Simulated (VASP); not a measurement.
# Mo: relaxation of the cell

Mo, Im-3m (no. 229), 1 atom in the cell. PBE; PAW potentials Mo_sv_GW (PBE set).

What the run is for: choice of potentials; Relaxation passes: 2.

## Input

INCAR.step1:
```
GGA = PE
ISMEAR = 1
SIGMA = 0.1
LWAVE = F
LCHARG = F
NSW = 60
PREC = Accurate
LASPH = T
LREAL = F
ALGO = Normal
EDIFF = 1E-7
NELM = 120
GGA_COMPAT = F
IBRION = 2
ISIF = 3
EDIFFG = -0.005
NELMIN = 4
ENCUT = 520
```

INCAR.step3, as INCAR.step1 but for:
```
- NSW = 60
- IBRION = 2
- ISIF = 3
- EDIFFG = -0.005
- NELMIN = 4
+ ISIF = 2
```

KPOINTS:
```
k-points
0
Gamma
  15 15 15
```

POSCAR.step1:
```
Mo
1.0
   -1.5838089719      1.5838089719      1.5838089719
    1.5838089719     -1.5838089719      1.5838089719
    1.5838089719      1.5838089719     -1.5838089719
Mo
1
Direct
    0.0000000000      0.0000000000      0.0000000000
```

Commands (each step's output is kept before the next begins):
```
cat potpaw_PBE.64/Mo_sv_GW/POTCAR > POTCAR
cp INCAR.step1 INCAR
cp POSCAR.step1 POSCAR
mpirun -np 1 vasp_std > vasp.out
cp CONTCAR POSCAR
mpirun -np 1 vasp_std > vasp.out
cp CONTCAR POSCAR
cp INCAR.step3 INCAR
mpirun -np 1 vasp_std > vasp.out
```

## Result

- Volume (A^3): 15.718
- Pressure left (GPa): -0.01
- Ionic steps: 6
- SCF steps in all: 67

Ionic steps, the passes one after another, each with its plane waves set up anew:

| Step | Energy (eV) | Volume (A^3/atom) | Pressure (GPa) | SCF steps |
|---|---|---|---|---|
| 1 | -11.71578 | 15.8916 | -2.88 | 11 |
| 2 | -11.70448 | 15.2447 | 8.88 | 10 |
| 3 | -11.71732 | 15.7228 | -0.03 | 10 |
| 4 | -11.71557 | 15.7228 | -0.09 | 11 |
| 5 | -11.71556 | 15.7028 | 0.27 | 7 |
| 6 | -11.71558 | 15.7181 | 0.01 | 7 |

The volume after each pass is 15.7228, 15.7181 A^3/atom.

VASP 6.6.1 took 81 s on 1 core (Intel Xeon Platinum 8488C (Sapphire Rapids)), a shared host.
